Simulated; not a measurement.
Method: DFT PBE, scalar-relativistic, plane waves, PAW. All cells share a 420 eV cutoff and Γ-centred k meshes spaced about 0.3 Å⁻¹ or finer (0.25 for metals, 2π included). No spin polarisation.

A search over trial structures of B2N gave this relaxed cell.

```yaml
crystal:
  lattice:
    - [3.47186, 0.00000, 0.00000]
    - [0.00000, 1.24143, 7.21694]
    - [0.00000, -1.24143, 7.21694]
  atoms:
    - { symbol: B, position: [0.00000, 0.54990, 0.54990] }
    - { symbol: B, position: [0.00000, 0.89947, 0.89947] }
    - { symbol: B, position: [0.00000, 0.20229, 0.20229] }
    - { symbol: B, position: [0.00000, 0.31916, 0.31916] }
    - { symbol: N, position: [0.00000, 0.64991, 0.64991] }
    - { symbol: N, position: [0.00000, 0.99817, 0.99817] }
```

Question: Is it a true minimum?

Answer: It is locally stable on this q mesh, but a lower structure lies near. The phonons at Γ show no imaginary mode. (Phonon run: 10×12×12 k mesh, Gaussian smearing of 0.10 eV.) With atoms moved at random and symmetry off, it falls by 69 meV/atom into P1 (No. 1). Conventional cell: a = 2.484 Å, b = 7.128 Å, c = 7.753 Å, α = 95.4°, β = 93.0°, γ = 100.0°. B on its first site is surrounded by 3 N at 1.43–1.45 Å; B on its second site has 3 N at 1.44–1.45 Å; B on its third site is surrounded by 1 N at 1.41 Å and 2 B at 1.75 Å; around N on its first site lie 3 B at 1.43–1.46 Å; 8 more sites not described.

```
CELL_PARAMETERS angstrom
2.48354 0.00000 0.00000
1.24190 7.01928 0.00000
0.40995 0.80814 7.70024
ATOMIC_POSITIONS crystal
B 0.53005 0.86509 0.97845
B 0.56990 0.93500 0.52170
B 0.88398 0.17345 0.92887
B 0.91352 0.23237 0.56878
B 0.18825 0.55984 0.94498
B 0.22048 0.62201 0.55713
B 0.30910 0.34281 0.86943
B 0.32615 0.38689 0.62974
N 0.63317 0.66204 0.96893
N 0.67076 0.72967 0.53225
N 0.97648 0.97324 0.97523
N 0.01596 0.04199 0.52452
```

No dispersion correction is applied, so the spacing and binding between layers, chains or molecules are poorly described. Phonons of metals hang on the k mesh and the smearing.

Wall times, where recorded: PBE phonon run, 95 s on 3 threads; PBE cell relaxation (2 runs, 6 to 12 atoms), 44 s to 9.8 min each on one thread. They ran on AMD EPYC 9R45 (Zen 5). Launch command of the longest: `dft run input.yaml --threads 1 --pin off --max-ram 2560MiB --backend cpu --events-out ev --progress --plain --runs-dir out`. Each time covers all that its run computed. The hosts were shared, so the times are rough. The program was a development build.
